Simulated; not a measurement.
# Notes on Na₈NF₇

```yaml
crystal:
  lattice:
    - [0.00000, 4.64171, 4.64171]
    - [4.64171, 0.00000, 4.64171]
    - [4.64171, 4.64171, 0.00000]
  atoms:
    - { symbol: Na, position: [0.00000, 0.00000, 0.00000] }
    - { symbol: Na, position: [0.99863, 0.99863, 0.50137] }
    - { symbol: Na, position: [0.99863, 0.50137, 0.99863] }
    - { symbol: Na, position: [0.99863, 0.50137, 0.50137] }
    - { symbol: Na, position: [0.50137, 0.99863, 0.99863] }
    - { symbol: Na, position: [0.50137, 0.99863, 0.50137] }
    - { symbol: Na, position: [0.50137, 0.50137, 0.99863] }
    - { symbol: Na, position: [0.50000, 0.50000, 0.50000] }
    - { symbol: F, position: [0.25000, 0.25000, 0.25000] }
    - { symbol: F, position: [0.25000, 0.25000, 0.75000] }
    - { symbol: F, position: [0.25000, 0.75000, 0.25000] }
    - { symbol: F, position: [0.25000, 0.75000, 0.75000] }
    - { symbol: F, position: [0.75000, 0.25000, 0.25000] }
    - { symbol: F, position: [0.75000, 0.25000, 0.75000] }
    - { symbol: F, position: [0.75000, 0.75000, 0.25000] }
    - { symbol: N, position: [0.75000, 0.75000, 0.75000] }
```

Single point with PBE, collinear spin. Cutoff 420 eV, PAW datasets, 5×5×5 Γ-centred k mesh, fermi-dirac filling (width 0.0121 eV).

Magnetic state (reached from a saved solution, and it need not be the lowest): N16 up.

Q: Give the Bader charges.

A: Bader charges in e: Na +0.87, N -0.83, F -0.88. In the mean Na gives up most and F takes most.

Q: Which atom feels the largest force, and which way?

A: The largest is on Na5 (and as large on other atoms): 0.61 eV/Å, components (0.59, 0.12, -0.12). It makes 164° with the line to a nearest neighbour, N16 at 2.31 Å, pointing away from it.

Q: What is the band gap?

A: The gap on the k mesh is 0.51 eV; the mesh may miss the band edges, so the true gap of this level can be smaller.

Q: What do density and ELF say about some of the short contacts?

A: Na–N at 2.31 Å: least valence density 0.17 e/Å³ and ELF 0.04 there, a closed-shell (ionic or weak) contact. Na–F at 2.32 Å: least valence density 0.13 e/Å³ and ELF 0.02 there, a closed-shell (ionic or weak) contact. These are pseudo-fields; inside the PAW spheres they differ from the all-electron ones.

Q: Give the spin moments.

A: N16 +1.84 μB of spin moment in Bader basins; net size 2.00 μB a cell.

Origin: a cell with a point defect, so it need not be a known compound. Caveats: the state breaks the symmetry of the cell; an odd or shifted mesh can miss the band edges, so this level's true gap may be smaller.

The run behind this (16 atoms in its input) took 4.9 min of wall time on 2 threads of Arm Neoverse V1. The command was `dft run input.yaml --threads 2 --pin off --max-ram 5120MiB --backend cpu --events-out ev --progress --plain --runs-dir out`. The host was shared, so the time is rough. The program was a development build.
